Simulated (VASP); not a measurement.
**SiO2: single point with PBEsol**

Slab: SiO2, a slab with vacuum.

```xyz
3
Lattice="2.6785 0.0000 0.0000 -1.3393 2.3197 0.0000 0.0000 0.0000 27.6241" Properties=species:S:1:pos:R:3 pbc="T T T"
Si    0.0000    1.5465    9.0000
O     1.3393    0.7732    9.9125
O     0.0000    0.0000    8.0875
```

The cell was built by a generator and needn't be a form met in nature.

```
Program             : VASP 6.6.1
Task                : single point
Functional          : PBEsol
Potentials or basis : VASP PAW PBE potentials, release 64 (Si, O)
Cutoff              : 520 eV
k mesh              : 12 × 12 × 1
Occupations         : gaussian, width 0.1 eV
Spin                : no spin polarisation
```

- Largest force: 0.035 eV/Å
- Band gap on the k mesh: 6.82 eV, indirect (least direct gap 7.44 eV)

Forces on the atoms (eV/Å):
```
Si   0.000  0.000  0.000
O    0.000  0.000  0.035
O    0.000  0.000 -0.035
```

Levels at points of the mesh, in eV from the valence-band top:
| k point | band 4 | band 5 | band 6 | band 7 | band 8 | band 9 | band 10 | band 11 | band 12 | band 13 |
| --- | --- | --- | --- | --- | --- | --- | --- | --- | --- | --- |
| (0.00, 0.00, 0.00) | -1.98 | -1.98 | -0.86 | -0.86 | -0.62 | 6.82 | 8.49 | 8.88 | 8.95 | 9.23 |
| (0.50, 0.00, 0.00) | -6.22 | -3.77 | -1.64 | -1.31 | -0.84 | 8.12 | 10.48 | 12.71 | 14.76 | 14.91 |

Wall time 75 s on 1 thread of Intel(R) Xeon(R) Platinum 8259CL CPU @ 2.50GHz (Skylake/Cascade Lake), with other jobs on the host, peak memory 0.28 GiB.

Caveat: the PAW data sets were made with another functional, which shifts forces and pressure a little. Expect the measured gap to be larger: semilocal functionals such as PBEsol lack the derivative discontinuity.
